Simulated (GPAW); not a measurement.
Runs of GPAW 26.7.0 on InPd. It takes space group Fm-3m (No. 225, cubic). Conventional cell: a = 5.492 Å, b = 5.492 Å, c = 5.492 Å, α = 90.00°, β = 90.00°, γ = 90.00°. In (site symmetry m-3m) is surrounded by 6 Pd at 2.75 Å. Pd (site symmetry m-3m) is surrounded by 6 In at 2.75 Å. The cell was built by a generator and needn't be a form met in nature.

```csv
level,potentials or basis,eigensolver,gap on the mesh (eV),pressure (GPa),relaxed volume (Å³/atom)
PBE,"GPAW PAW data sets (gpaw-data 1.2.1), pw",-,none,0.0,20.65
RPBE,"the program's PAW data sets (release 1.2.1) made for this functional, pw",-,none,0.1,21.35
LDA,"the program's PAW data sets (release 1.2.1) made for this functional, pw",-,none,-0.2,18.90
BLYP,"PAW data sets generated in the run's folder for this functional, pw",davidson,none,0.0,(a)
PBEsol,"PAW data sets generated in the run's folder for this functional, pw",-,none,0.0,(b)
revPBE,"the program's PAW data sets (release 1.2.1) made for this functional, pw",-,none,0.0,21.16
```

Alike in all rows: task relaxation of cell and atoms; no spin polarisation; cell relaxed; k mesh 8 × 8 × 8; cutoff (eV) 600; smearing fermi-dirac 0.05 eV.

Task: Fill in the values left out.

Result: (a) 22.17; (b) 19.53.

Caveats: the real-space grid changes only in steps as the cell moves.

A k mesh can miss the band edges, and the runs leave out spin-orbit coupling on In, Pd.

A gap of «none» marks a metal or a gap under the smearing width.

Wall time of the runs with 2 atoms in the input: PBE cell relaxation, 66 s; revPBE cell relaxation, 68 s; RPBE cell relaxation, 74 s; LDA cell relaxation, 93 s; PBEsol cell relaxation, 97 s; BLYP cell relaxation, 1.7 min. They ran on one thread of Intel Xeon Platinum 8259CL (Skylake/Cascade Lake). The times give a sense of scale, and aren't a controlled comparison. The hosts were shared with other jobs.
